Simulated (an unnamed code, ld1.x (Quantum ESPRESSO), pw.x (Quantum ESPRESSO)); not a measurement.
## Cu: does the PAW potential hold in the solid?

```
Element                 : Cu (Z = 29)
Generator               : ld1.x (Quantum ESPRESSO) 7.5
Type                    : PAW
Functional              : LDA (PW92)
Relativity              : scalar-relativistic
Frozen core             : [Ne]
Valence charge          : 19
Reference configuration : 3s2 3p6 3d10 4s1 4p0
Partial waves           : 3s (bound): rcut 1.15, rcutus 1.40 bohr; 4s (bound): rcut 1.15, rcutus 1.40 bohr; 3p (bound): rcut 1.35, rcutus 1.45 bohr; 4p (bound, empty): rcut 1.35, rcutus 1.45 bohr; 3d (bound): rcut 1.30, rcutus 1.60 bohr; 3d channel at 0.05 Ry: rcut 1.30, rcutus 1.60 bohr
Local potential         : all-electron potential smoothed inside 1.25 bohr (lloc = -2)
Core correction         : Bessel-smoothed model core inside 0.70 bohr
Augmentation charge     : BESSEL, radius 1.05 bohr
```

Atomic tests: cutoffs needed: 55 Ry and 100 Ry (the cutoffs (Ry, on a coarse ladder) from which the occupation-weighted sum of valence levels, in a spherical-Bessel basis at the reference potential, stays within 10 and 1 mRy of its value at 400 Ry); ghost test: no extra level below or beside the all-electron valence levels (s, p, d, f tested) (spherical-Bessel basis up to 400 Ry, 20 bohr box); configuration tests: test run stopped at test 6 of 9 (negative rho), 5 before it not solved.

Crystal test: bcc Cu in pw.x 7.5, no spin, 16³ k-points, Fermi–Dirac smearing 0.01 Ry, cutoffs 120/900 Ry. The reference is all-electron LAPW (unnamed code) with the same functional, mesh and smearing; V0 and B0 come from Birch–Murnaghan fits to the pressures at five volumes. Errors are pseudo minus all-electron; Δ is the rms difference of the E(V) curves that follow from these fits, minima aligned, over ±6 % about the mean V0. Mesh and smearing are coarse, so the numbers serve the comparison and aren't converged zero-temperature values; the lattice is a test structure that the element need not adopt.

All-electron: a0 = 2.796 Å (V0 = 10.93 Å³/atom), B0 = 186.3 GPa.

**Question.** How far does the potential miss the all-electron equation of state?

**Answer.** mean pressure error (GPa): -5.87; a0 (Å): 2.768; a0 error (%): -1.03; B0 error (%): +7.6; Δ (meV/atom): 14.2. This is a poor potential for the solid. Atomic configuration tests: test run stopped at test 6 of 9 (negative rho), 5 before it not solved.

```
V (Å³/atom)  P all-electron (GPa)  P pseudo (GPa)
     10.393                 10.69            4.13
     10.666                  4.87           -1.32
     10.940                 -0.14           -5.87
     11.213                 -4.45           -9.97
     11.487                 -8.15          -13.50
```

**Question.** At the middle volume, how do free energy and pressure move when the wave cutoff is lowered (ecutrho held at 900 Ry)?

**Answer.**

```tsv
cutoff (Ry)	shift of F (meV/atom)	shift of P (GPa)
54	+302.4	-19.84
72	+42.5	-0.29
96	+8.4	-0.93
```

The run at the middle volume (145 k-points, 11 iterations) took about 42 s on one core of a shared host (Neoverse-V2, 96 threads, 742 GiB, load 30).
